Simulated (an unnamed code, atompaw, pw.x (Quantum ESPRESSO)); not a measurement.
# tantalum (Ta): does the PAW (atompaw) potential hold in the solid?

* Element: Ta (Z = 73)
* Generator: atompaw 4.2.0.5
* Type: PAW
* Functional: PBE
* Relativity: scalar-relativistic
* Frozen core: [Kr] 4d10 4f14
* Valence charge: 13
* Reference configuration: 5s2 5p6 5d3 6s2 6p0
* Partial waves: 5s (bound): rc 1.20 bohr; 6s (bound): rc 1.70 bohr; 5p (bound): rc 1.75 bohr; 6p (bound, empty): rc 2.65 bohr; 5d (bound): rc 2.65 bohr; 5d channel at 0.5 Ry: rc 2.65 bohr
* Local potential: bessel scheme, radius 2.00 bohr
* Core correction: smooth core density matched at 1.75 bohr
* Augmentation charge: sinc compensation charge, radius 2.45 bohr; PAW radius 2.65 bohr; waves and projectors: custom polynom gramschmidtortho

Atomic tests: cutoffs needed: 40 Ry and 80 Ry (the cutoffs (Ry, on a coarse ladder) from which the occupation-weighted sum of valence levels, in a spherical-Bessel basis at the reference potential, stays within 10 and 1 mRy of its value at 400 Ry); ghost test: no extra level below or beside the all-electron valence levels (s, p, d, f tested) (spherical-Bessel basis up to 400 Ry, 20 bohr box); lowest eigenvalue of the overlap operator: 0.47 (s channel).

Crystal test: sc Ta in pw.x 7.5, no spin, 12³ k-points, Fermi–Dirac smearing 0.01 Ry, cutoffs 100/900 Ry. The reference is all-electron LAPW (unnamed code) with the same functional, mesh and smearing; V0 and B0 come from Birch–Murnaghan fits to the pressures at five volumes. Errors are pseudo minus all-electron; Δ is the rms difference of the E(V) curves that follow from these fits, minima aligned, over ±6 % about the mean V0. Mesh and smearing are coarse, so the numbers serve the comparison and aren't converged zero-temperature values; the lattice is a test structure that the element need not adopt.

| V (Å³/atom) | P all-electron (GPa) | P pseudo (GPa) |
| --- | --- | --- |
| 19.357 | 10.29 | 9.74 |
| 19.867 | 5.78 | 5.27 |
| 20.376 | 1.79 | 1.33 |
| 20.885 | -1.75 | -2.18 |
| 21.395 | -4.87 | -5.26 |

All-electron: a0 = 2.742 Å (V0 = 20.63 Å³/atom), B0 = 143.1 GPa.

Pseudopotential: mean pressure error (GPa): -0.47; a0 (Å): 2.740; a0 error (%): -0.10; B0 error (%): +0.1; Δ (meV/atom): 2.0.

Question: At the middle volume, how do free energy and pressure move when the wave cutoff is lowered (ecutrho held at 900 Ry)?

Answer:

```tsv
cutoff (Ry)	shift of F (meV/atom)	shift of P (GPa)
45	+58.0	-1.13
60	+41.0	-0.63
80	+4.3	-0.31
```

Input at the middle volume:

```
&control
  calculation='scf', prefix='x', pseudo_dir='./', outdir='./tmp', tstress=.true., disk_io='none'
/
&system
  ibrav=0, nat=1, ntyp=1, ecutwfc=100, ecutrho=900, nbnd=14,
  occupations='smearing', smearing='fd', degauss=0.01
/
&electrons
  conv_thr=1e-09, mixing_beta=0.4, electron_maxstep=70
/
ATOMIC_SPECIES
Ta 1.0 Ta.UPF
CELL_PARAMETERS angstrom
  2.73132247 0.00000000 0.00000000
  0.00000000 2.73132247 0.00000000
  0.00000000 0.00000000 2.73132247
ATOMIC_POSITIONS crystal
Ta 0.0000 0.0000 0.0000
K_POINTS automatic
12 12 12 0 0 0
```

```bash
pw.x < Ta.scf.in > Ta.scf.out
```

Lines of the output:

```
Message from routine setup:
     using ibrav=0 with symmetry is DISCOURAGED, use correct ibrav instead
     lattice parameter (alat)  =       5.1615  a.u.
     unit-cell volume          =     137.5041 (a.u.)^3
     number of electrons       =        13.00
     number of Kohn-Sham states=           14
     kinetic-energy cutoff     =     100.0000  Ry
     charge density cutoff     =     900.0000  Ry
     scf convergence threshold =      1.0E-09
     Exchange-correlation= SLA PW PBX PBC
     number of k points=    84  Fermi-Dirac smearing, width (Ry)=  0.0100
     iteration #  1     ecut=   100.00 Ry     beta= 0.40
     total energy              =    -727.05426706 Ry
     estimated scf accuracy    <       0.02014029 Ry
     iteration #  2     ecut=   100.00 Ry     beta= 0.40
     total energy              =    -727.05295469 Ry
     estimated scf accuracy    <       0.00315750 Ry
     iteration #  3     ecut=   100.00 Ry     beta= 0.40
     total energy              =    -727.05748205 Ry
     estimated scf accuracy    <       0.00054306 Ry
     iteration #  4     ecut=   100.00 Ry     beta= 0.40
     total energy              =    -727.05854191 Ry
     estimated scf accuracy    <       0.00009353 Ry
     iteration #  5     ecut=   100.00 Ry     beta= 0.40
     total energy              =    -727.05855357 Ry
     estimated scf accuracy    <       0.00000584 Ry
     iteration #  6     ecut=   100.00 Ry     beta= 0.40
     total energy              =    -727.05855260 Ry
     estimated scf accuracy    <       0.00000059 Ry
     iteration #  7     ecut=   100.00 Ry     beta= 0.40
     total energy              =    -727.05855356 Ry
     estimated scf accuracy    <       0.00000021 Ry
     iteration #  8     ecut=   100.00 Ry     beta= 0.40
     total energy              =    -727.05855356 Ry
     estimated scf accuracy    <       0.00000002 Ry
     iteration #  9     ecut=   100.00 Ry     beta= 0.40
     total energy              =    -727.05855356 Ry
     estimated scf accuracy    <          1.2E-09 Ry
     iteration # 10     ecut=   100.00 Ry     beta= 0.40
     the Fermi energy is    15.7161 ev
!    total energy              =    -727.05855356 Ry
     estimated scf accuracy    <          1.8E-11 Ry
     smearing contrib. (-TS)   =      -0.00371546 Ry
     convergence has been achieved in  10 iterations
          total   stress  (Ry/bohr**3)                   (kbar)     P=       13.26
     Message from routine punch:
     Nothing written, as per user request (disk_io='none')
```

The run at the middle volume (84 k-points, 10 iterations) took about 29 s on one core of a shared host (Intel(R) Xeon(R) 6975P-C, 192 threads, 378 GiB, load 54).
